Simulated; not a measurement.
Input

```yaml
crystal:
  lattice:
    - [-1.6533592789, 1.6533592789, 1.6533592789]
    - [1.6533592789, -1.6533592789, 1.6533592789]
    - [1.6533592789, 1.6533592789, -1.6533592789]
  atoms:
    - { symbol: Ta, position: [0.0, 0.0, 0.0] }
hamiltonian:
  xc: r2scan
  pseudopotentials:
    kind: paw
    paw:
      Ta: "pseudopotentials/Ta.paw"
basis:
  ecutwfc: 500
  fft_grid_basis: typed
kpoints:
  mp_grid: { grid: [13, 13, 13], shift: [0, 0, 0] }
magnetization:
  spin_polarized: false
scf:
  occupations: { method: fermi_dirac, width: 0.2 }
  lower_state_search: "off"
output:
  stress: true
```

and its output:

```
Engine: dft, aarch64-unknown-linux-gnu
Pseudopotentials: kind: paw
Pseudopotential: Ta, paw, valence charge 13, recommended cutoff 500 eV (meta_gga) 
Functional definition: r2SCAN
  parameter k0 = 0.174
  parameter k1 = 0.065
  parameter a1 = 4.9479
  exchange = r2scan_x(k0 = k0, k1 = k1, a1 = a1)
  correlation = r2scan_c
Crystal: 1 atoms, lattice volume = 18.078 Å³
Basis set: ecut = 500 eV, 459 PW (Γ), exchange–correlation on 96×96×96 points (64 copies of the dense FFT grid, shifted against one another)
Bands: 11, of which v1, the nominal top of the filled ones, is band 7 counted from 1 (6 counted from 0)
Symmetry: 48 space group operations
Space group: Im-3m (ITA 229), of the structure as read, at distance tolerance 2.6e-5 Å
k-points: 84 of 2197
Non-local potential: Ta, projectors of the file, l = 0: 3, l = 1: 2, l = 2: 2, l = 3: 1
PAW form: soft (Blöchl's): semilocal exchange-correlation on the pseudo side does not see the compensation charge
PAW frozen core: Ta, regenerated for the run's functional (the file was generated under x = pbe(κ = 0.804, μ = 0.2195149727645171), c = pbe(β = 0.06672455060314922))
PAW one-centre angular grid: Ta, 590 points (default); XC on 160 Gauss nodes
Initial density: superposition of atomic densities (neutral atoms: chi_scale 0, normalization atom), corrected by the library's trained network
Initial wavefunctions: pseudopotential atomic-orbital guess
Functional: x = r2scan, c = r2scan; τ floored in thin density (d = 2e-4 eV/Å³)
SCF iter   1: F=-9944.399406 eV  HF=-9944.382578 eV  |F-HF|=1.68e-2  |Δ(HF+E_count)|=         —  Δρ=6.16e-3  dr2=1.68e-3  dr2_τ=1.55e-2  ethr=1.77e-3  ⟨swp⟩=5.0  Hψ=5245  notcnv=0
SCF iter   2: F=-9944.400362 eV  HF=-9944.399665 eV  |F-HF|=6.97e-4  |Δ(HF+E_count)|=   1.71e-2  Δρ=3.51e-3  dr2=6.08e-4  dr2_τ=2.30e-4  ethr=1.30e-5  ⟨swp⟩=2.1  Hψ=2072  notcnv=0
SCF iter   3: F=-9944.400435 eV  HF=-9944.400441 eV  |F-HF|=6.09e-6  |Δ(HF+E_count)|=   7.76e-4  Δρ=3.73e-4  dr2=1.38e-5  dr2_τ=1.32e-5  ethr=4.68e-6  ⟨swp⟩=2.1  Hψ=1359  notcnv=0
SCF iter   4: F=-9944.400440 eV  HF=-9944.400440 eV  |F-HF|=5.80e-7  |Δ(HF+E_count)|=   1.62e-6  Δρ=1.27e-4  dr2=1.19e-6  dr2_τ=7.45e-7  ethr=1.07e-7  ⟨swp⟩=2.7  Hψ=1525  notcnv=0
SCF iter   5: F=-9944.400440 eV  HF=-9944.400440 eV  |F-HF|=1.38e-7  |Δ(HF+E_count)|=   5.17e-7  Δρ=7.50e-5  dr2=4.00e-7  dr2_τ=1.86e-7  ethr=9.17e-9  ⟨swp⟩=1.0  Hψ=923  notcnv=0
SCF iter   6: F=-9944.400440 eV  HF=-9944.400440 eV  |F-HF|=1.72e-8  |Δ(HF+E_count)|=   1.43e-7  Δρ=1.68e-5  dr2=2.41e-8  dr2_τ=1.13e-8  ethr=7.69e-10  ⟨swp⟩=2.8  Hψ=3481  notcnv=0
SCF 1 converged in 6 iterations: F = -9944.400440 eV  dr2 = 2.41e-8
SCF converged after 6 iterations
Free energy (F): -9944.400440 eV
Harris-Foulkes:  -9944.400440 eV  (|F-HF|=1.72e-8)
Internal energy: -9944.246778 eV  (E = F + TS)
E sigma→0 (E₀):  -9944.323609 eV
Entropy (-TS):   -0.153662 eV (-153.662 meV/atom)
Fermi energy:    18.454929 eV
--- Per-component energies (eV) ---
  E_band       = -117.371655
  E_kinetic    = 366.988731
  E_local      = -549.849949  (includes V_loc(G=0)·N_el)
  E_nonlocal   = 14.980078
  E_hartree    = 190.899185
  E_xc         = -204.384122
  E_vxc        = -222.033307  (∫ρ·V_xc dr)
  E_paw        = -8422.999279  (= ΣΔE_a)
  E_vpaw       = -120.478934  (= ΣTr[D̂ρ^β])
  E_aug_tail   = 0.000086  (compensation charges beyond the density's cutoff)
  E_vtau       = 11.223034  (kinetic-family band-sum trace: ∫τ·v_τ [+ j·A + Jᵃ·Aᵃ] dr)
  E_ewald      = -1339.125227
  E_core_change = -0.756280  (= ΣΔE_core)
  E_smearing   = -0.153662  (= −TS)
  E_closure    = 0.000000  (closes the sum)
  Σ components = -9944.400440   (vs F -9944.400440, Δ=0.00e0)
--- Stress (GPa, compression-positive) ---
        0.390041      -0.000000      -0.000000
       -0.000000       0.390041      -0.000000
       -0.000000      -0.000000       0.390041
  P = ⅓ Tr σ = 0.3900 GPa (3.900 kbar)
```

Command:

```sh
dft run input.yaml --threads 2 --pin off --max-ram 5120MiB --backend cpu --events-out ev --progress --plain --runs-dir out
```

On 2 threads of Arm Neoverse N1 (shared host) this took about 2.4 s of wall time and 4.5 s of CPU time, with 0.33 GiB at the peak.
